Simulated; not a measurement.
What a trial cell of HfBr3 relaxes into

Level of theory: DFT PBE, scalar-relativistic, plane waves, PAW. Cutoff 420 eV, Γ-centred k mesh, Gaussian smearing, no spin polarisation in the final step.

This is the end of a relaxation of cell and atoms.

```
Hf Br
1.0
    -2.36598    2.36598    4.01091
     2.36598   -2.36598    4.01091
     2.36598    2.36598   -4.01091
Hf Br
1 3
Direct
  0.00000 0.00000 0.00000
  0.50000 0.50000 0.00000
  0.25000 0.75000 0.50000
  0.75000 0.25000 0.50000
```

Formation energies are uncorrected and refer to the elements' standard structures at the same level.

(1) What space group does it have?

(2) How far does it lie from the elements in energy?

(3) Is it a metal?

Answers

(1) I4/mmm (No. 139). Conventional cell: a = 4.732 Å, c = 8.022 Å. Hf has 8 Br at 3.10 Å and 4 Br at 3.35 Å; Br on Wyckoff site b (1 atom of the primitive cell) is coordinated by 8 Br at 3.10 Å and 4 Hf at 3.35 Å; Br on Wyckoff site d (2 atoms of the primitive cell) has 4 Br at 3.10 Å, 4 Hf at 3.10 Å and 4 Br at 3.35 Å.

(2) -0.23 eV/atom.

(3) Yes, bands cross the Fermi level on the 14×14×14 mesh.

The final run used a 14×14×14 mesh on its 4-atom cell and 0.10 eV smearing. The k mesh leaves about 4 meV/atom of noise in metals. Spin–orbit coupling is left out. The cell came from a trial start, so HfBr3 may not exist in this structure.

Cost: 3 runs of about 6.5 core-minutes in all, on Arm Neoverse N1 (shared hosts).